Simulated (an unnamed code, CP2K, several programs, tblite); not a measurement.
Energy against volume for AgF built on the CsCl prototype, at fixed shape and fractional coordinates, computed by several methods (PBE and r2SCAN, where shown, with plane waves in the unnamed code); the cell shown is that of r2SCAN. Space group Pm-3m (No. 221), cubic; conventional cell a = 2.976 Å, 13.17 Å³ an atom. Ag has 8 F at 2.58 Å; F has 8 Ag at 2.58 Å. All values are calculated for a non-magnetic cell, which may be hypothetical. Energies count from each curve's lowest point; fits are third-order Birch-Murnaghan.

```cif
data_structure
_symmetry_space_group_name_H-M 'Pm-3m'
_symmetry_Int_Tables_number 221
_cell_length_a 2.9756
_cell_length_b 2.9756
_cell_length_c 2.9756
_cell_angle_alpha 90.000
_cell_angle_beta 90.000
_cell_angle_gamma 90.000
_cell_volume 26.35
loop_
_atom_site_label
_atom_site_type_symbol
_atom_site_symmetry_multiplicity
_atom_site_Wyckoff_symbol
_atom_site_fract_x
_atom_site_fract_y
_atom_site_fract_z
_atom_site_occupancy
Ag1 Ag 1 a 0.00000 0.00000 0.00000 1
F1 F 1 b 0.50000 0.50000 0.50000 1
```

Problem. r2SCAN, on the shape of its own relaxed cell, gives
```
V (Å³/atom)  E (meV/atom)
     12.383         15.89
     12.779          3.74
     13.174          0.00
     13.569          3.24
     13.964         12.21
```
What equilibrium volume and bulk modulus follow?

Solution. V₀ = 13.18 Å³ an atom and B₀ = 94 GPa.

Problem. PBE/DZVP (CP2K), on the shape of the cell shown, gives
```csv
V (Å³/atom),E (meV/atom)
11.593,155.09
12.383,60.37
13.174,14.01
13.964,0.00
14.755,6.37
```
What equilibrium volume and bulk modulus follow?

Solution. V₀ = 14.06 Å³ an atom and B₀ = 70 GPa.

light PBE (260 eV, its own mesh), on the shape of the cell shown:
```csv
V (Å³/atom),E (meV/atom)
12.120,153.15
12.647,43.90
13.174,119.71
13.701,0.00
14.228,89.61
14.755,85.42
```
The points scatter about a smooth fit, as a low cutoff and a light mesh can make them, so no fit is quoted.

PBE, on the shape of its own relaxed cell:
```
V (Å³/atom)  E (meV/atom)
     13.142         13.40
     13.562          3.17
     13.981          0.00
     14.401          2.73
     14.820         10.12
```
V₀ = 13.98 Å³ an atom and B₀ = 74 GPa.

GFN2-xTB (tblite), on the shape of the cell shown, as a cluster of 54 atoms at the zone centre:
```csv
V (Å³/atom),E (meV/atom)
11.593,207.85
12.383,100.89
13.174,40.92
13.964,11.28
14.755,0.00
```
The lowest point is an end point, so the minimum isn't bracketed.

Wall times, where recorded: PBE single point in the unnamed code (11 runs, 2 atoms), 0.27 to 0.74 s each on 2 threads; r2SCAN single point in the unnamed code (5 runs, 2 atoms), 1.5 to 1.6 s each on 2 threads. They ran on Arm Neoverse V2. The hosts were shared, and the unnamed code was a development build.
